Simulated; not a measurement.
All numbers below come from an electronic-structure code, DFT PBE, scalar-relativistic, plane waves, PAW. Settings: cutoff 420 eV, Γ-centred meshes spaced at most about 0.3 Å⁻¹, and about 0.25 Å⁻¹ or finer for metals (2π included), Gaussian smearing. No spin polarisation.

Each guess is relaxed in cell and atoms at zero pressure, on a coarse mesh first where it starts far from rest and then on a converged one. The steps can't lower the symmetry of the start, but it can rise. Energies are static (0 K, no zero-point motion).

Two unrelaxed guesses for Ca₂ZrN₂:

A.

```cif
data_structure
_symmetry_space_group_name_H-M 'P6_3/mmc'
_symmetry_Int_Tables_number 194
_cell_length_a 3.6212
_cell_length_b 3.6212
_cell_length_c 12.8803
_cell_angle_alpha 90.000
_cell_angle_beta 90.000
_cell_angle_gamma 120.000
_cell_volume 146.27
loop_
_atom_site_label
_atom_site_type_symbol
_atom_site_symmetry_multiplicity
_atom_site_Wyckoff_symbol
_atom_site_fract_x
_atom_site_fract_y
_atom_site_fract_z
_atom_site_occupancy
Ca1 Ca 4 f 0.33333 0.66667 0.89298 1
Zr1 Zr 2 b 0.00000 0.00000 0.25000 1
N1 N 4 f 0.33333 0.66667 0.06610 1
```

B.

```cif
data_structure
_symmetry_space_group_name_H-M 'I4/mmm'
_symmetry_Int_Tables_number 139
_cell_length_a 3.8717
_cell_length_b 3.8717
_cell_length_c 12.8048
_cell_angle_alpha 90.000
_cell_angle_beta 90.000
_cell_angle_gamma 90.000
_cell_volume 191.94
loop_
_atom_site_label
_atom_site_type_symbol
_atom_site_symmetry_multiplicity
_atom_site_Wyckoff_symbol
_atom_site_fract_x
_atom_site_fract_y
_atom_site_fract_z
_atom_site_occupancy
Ca1 Ca 4 d 0.00000 0.50000 0.25000 1
Zr1 Zr 2 a 0.00000 0.00000 0.00000 1
N1 N 4 e 0.50000 0.50000 0.13927 1
```

**Question.** Do they relax into the same structure? If not, which is lower?

**Answer.** No. A ends lower, by 1.36 eV/atom. A: P6_3/mmc at 14.6 Å³/atom → P6_3/mmc at 17.6 Å³/atom; B: I4/mmm at 19.2 Å³/atom → I4/mmm (ThCr2Si2 type) at 15.1 Å³/atom. Counting N atoms around Ca and Zr (those within 1.25 times the shortest such distance or 1.15 times the sum of covalent radii), the end of A has Ca 3, Zr 6 and the end of B has Ca 4, Zr 8. End of A. Conventional cell: a = 3.341 Å, c = 18.199 Å. Ca is surrounded by 3 N at 2.36 Å, 3 Zr at 3.32 Å and 6 Ca at 3.34 Å; Zr has 6 N at 2.35 Å, 6 Ca at 3.32 Å and 6 Zr at 3.34 Å; N is surrounded by 3 Zr at 2.35 Å, 3 Ca at 2.36 Å and 1 N at 2.69 Å. End of B. Conventional cell: a = 3.637 Å, c = 11.390 Å. Ca is surrounded by 4 N at 2.37 Å, 4 Ca at 2.57 Å and 4 Zr at 3.38 Å; Zr is surrounded by 8 N at 2.89 Å and 8 Ca at 3.38 Å; N has 4 Ca at 2.37 Å, 1 N at 2.65 Å and 4 Zr at 2.89 Å.

Ends held by symmetry can be saddle points. Neither end is the lowest form computed: that has space group P-3m1 (No. 164) and lies 103 meV/atom below the better end. Some candidate types were left out of the draw beforehand, so a known form may be missing.
